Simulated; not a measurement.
Theory: DFT PBE, scalar-relativistic, plane waves, PAW. Cutoff 420 eV, Γ-centred meshes of about 0.25 Å⁻¹ or finer for metals and 0.3 Å⁻¹ for insulators (2π included), Gaussian smearing. No spin polarisation.

Structures of Sr2Pb3WC2, relaxed with PBE:

#1.

```
Sr Pb W C
1.0
     6.49947    0.00000    0.00000
    -3.24974    5.62871    0.00000
     0.00000    0.00000    5.55916
Sr Pb W C
2 3 1 2
Direct
  0.33333 0.66667 0.50000
  0.66667 0.33333 0.50000
  0.50000 0.00000 0.00000
  0.00000 0.50000 0.00000
  0.50000 0.50000 0.00000
  0.00000 0.00000 0.00000
  0.00000 0.00000 0.61835
  0.00000 0.00000 0.38165
```

#2.

```
Sr Pb W C
1.0
     6.74338    0.00000    0.00000
    -3.37169    5.83994    0.00000
     0.00000    0.00000    5.51506
Sr Pb W C
2 3 1 2
Direct
  0.33333 0.66667 0.50000
  0.66667 0.33333 0.50000
  0.42918 0.00000 0.00000
  0.00000 0.42918 0.00000
  0.57082 0.57082 0.00000
  0.00000 0.00000 0.00000
  0.00000 0.00000 0.61793
  0.00000 0.00000 0.38207
```

With PBE the energies per atom relative to #1 are: #2 −14 meV.

Question: What do the differences become with r2SCAN (500 eV) at these PBE geometries?

Answer: The order stays #2 < #1.

```
cell   group  coarse PBE screen (meV/atom, to 10)  PBE, fine mesh (meV/atom)  r2SCAN at the PBE cell (meV/atom)  r2SCAN pressure (GPa)  gap PBE (eV)  gap r2SCAN (eV)
  #1  P6/mmm                                    0                          0                                  0                   -1.4          0.00             0.00
  #2   P-62m                                  -40                        -14                                -22                   -1.1          0.00             0.00
```

Energies count from #1, gaps are read on the mesh, and pressure is positive in compression.

Even the lowest cell shown lies +0.50 eV/atom against the elements' standard structures at this level. The k mesh leaves some 4 meV/atom of noise in the energy of each metallic cell. Spin–orbit coupling, which can matter for Pb and W, is left out. A magnetic state wasn't ruled out in cells without spin, among them P6/mmm, P-62m. With atoms moved at random, #2 (by 0.38 eV/atom) fell into a lower structure. #1 had no clear such test and can be a saddle point.

Wall time of the runs, where recorded: r2SCAN single point (2 runs, 8 atoms), 30 to 43 s each on one thread; PBE cell relaxation (2 runs, 8 atoms), 59 s to 2.1 min each on one thread; PBE phonon run, 7.6 min on 3 threads. They ran on Intel Xeon 6975P-C (Granite Rapids). Launch command of the longest: `dft run input.yaml --threads 3 --pin off --max-ram 7680MiB --backend cpu --events-out ev --progress --plain --runs-dir out`. Each time covers all that its run computed. The hosts were shared with other jobs. The program was a development build.
